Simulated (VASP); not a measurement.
**ZrS2: single point with r2SCAN**

Crystal: ZrS2.

```
Zr S
1.0
     0.00000    3.29511    3.06695
     3.29511    0.00000    3.06695
     3.29511    3.29511    0.00000
Zr S
1 2
Direct
  0.00000 0.00000 0.00000
  0.25000 0.25000 0.25000
  0.75000 0.75000 0.75000
```

The cell was built by a generator and needn't be a form met in nature.

The cell isn't the ideal one: epitaxial_xy strain +5.3%.

```yaml
Program: VASP 6.6.1
Task: single point
Functional: r2SCAN
Potentials_or_basis: VASP PAW PBE potentials, release 64 (Zr_sv, S)
Cutoff: 520 eV
k_mesh: 8 × 8 × 8
Occupations: fermi-dirac, width 0.02 eV
Spin: no spin polarisation
Dipole_correction: no
Further_INCAR_settings: ALGO = Normal; EDIFF = 1e-06; NBANDS = 19
```

* Pressure: -8.0 GPa
* Band gap on the k mesh: none (metal or under the smearing width)

Stress tensor (GPa, compression positive):
```
-11.89   0.00   0.00
  0.00 -11.89   0.00
  0.00   0.00  -0.12
```

Levels at points of the mesh, in eV from the Fermi level:
```tsv
k point	band 9	band 10	band 11	band 12	band 13	band 14	band 15	band 16
(0.00, 0.00, 0.00)	-5.34	-1.73	-1.73	-0.59	-0.18	0.14	3.66	4.13
(0.50, 0.00, 0.00)	-3.82	-3.40	-3.17	-2.98	0.32	0.44	1.59	3.64
(0.50, 0.50, 0.00)	-4.82	-2.52	-2.52	0.12	0.23	0.93	1.95	3.00
(0.50, 0.00, 0.50)	-4.48	-2.85	-1.81	-0.58	-0.05	0.98	1.56	2.72
```

Wall time 4.2 min on 1 thread of Intel(R) Xeon(R) Platinum 8259CL CPU @ 2.50GHz (Skylake/Cascade Lake), with other jobs on the host, peak memory 0.26 GiB.

Caveat: the PAW data sets were made with another functional, which shifts forces and pressure a little.
